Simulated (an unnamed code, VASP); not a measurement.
## Co in VASP and in the unnamed code

INCAR

```
ALGO = Normal ; EDIFF = 1E-6
EDIFFG = -0.01 ; ENCUT = 600
GGA = PE ; IBRION = 2
ISIF = 3 ; ISMEAR = -1
LASPH = True ; LCHARG = False
LREAL = False ; LWAVE = False
NELM = 100 ; NSW = 60
PREC = Accurate ; SIGMA = 0.1
```

File KPOINTS:

```
k-points
0
Gamma
  8 8 5
```

File POSCAR:

```
Co
1.0
    2.5070040000      0.0000000000      0.0000000000
   -1.2534970000      2.1711310000      0.0000000000
    0.0000000000      0.0000000000      3.9699060000
Co
2
Direct
    0.3333300000      0.6666700000      0.2500000000
    0.6666600000      0.3333300000      0.7500000000
```

Input for the unnamed code:

```yaml
crystal:
  lattice:
    - [2.507004, 0.0, 0.0]
    - [-1.253497, 2.171131, 0.0]
    - [0.0, 0.0, 3.969906]
  atoms:
    - { symbol: Co, position: [0.33333, 0.66667, 0.25] }
    - { symbol: Co, position: [0.66666, 0.33333, 0.75] }
  symmetry: { tolerance: 0.0003 }
kpoints:
  mp_grid: { grid: [8, 8, 5], shift: [0, 0, 0] }
magnetization:
  spin_polarized: false
scf:
  occupations: { method: fermi_dirac }
hamiltonian:
  pseudopotentials: { kind: paw }
  xc: pbe
basis:
  ecutwfc: 420
output:
  forces: true
  stress: true
  eigenvalues: true
relax:
  max_steps: 40
  cell: {}
```

The cell was built by a generator and needn't be a form met in nature.

Alike in both runs: task relaxation of cell and atoms; functional PBE; k mesh 8 × 8 × 5; no spin polarisation.

```csv
,VASP,unnamed code
version,VASP 6.6.1,unnamed code
potentials or method,"VASP PAW PBE potentials, release 64 (Co)",PAW plane waves
plane-wave cutoff (eV),600,420
occupations,"fermi-dirac, width 0.1 eV",fermi-dirac
valence electrons in the cell,18,34
```

|  | VASP | unnamed code | unnamed code less VASP |
| --- | --- | --- | --- |
| gap on the k mesh at the Fermi level, each at its own relaxed structure (eV) | none | none | - |
| relaxed volume (Å³/atom) | 10.34 | 10.38 | +0.037 |
| relaxed cell length with the largest relative difference (Å) | 3.956 | 3.962 | +0.0059 |
| energy change over the relaxation (meV/atom) | -16 | -14 | +1.8 |

A gap of «none» marks a metal or a gap that the smearing closes. The two sets of potentials don't hold the same shells in valence. The unnamed code warned: «structure_snapped_to_symmetry».

Caveats: the k mesh is coarse (spacing up to 0.36 Å⁻¹), so the values aren't converged; the run has no spin polarisation. Spin polarisation is off, so any magnetic state and its effect on volume and gap are missing.

Time and hardware:

- unnamed code: 5.7 s of wall time on 1 thread of an Intel Xeon Platinum 8488C (Sapphire Rapids), started by `dft run input.yaml --threads 1 --pin off --max-ram 2560MiB --backend cpu --events-out ev --progress --plain --runs-dir out`.

Each time is that of a single run on a shared host, so it is rough. The unnamed code's time covers its whole relaxation, of 6 steps. The unnamed code was a development build. These times show the scale of the cost.
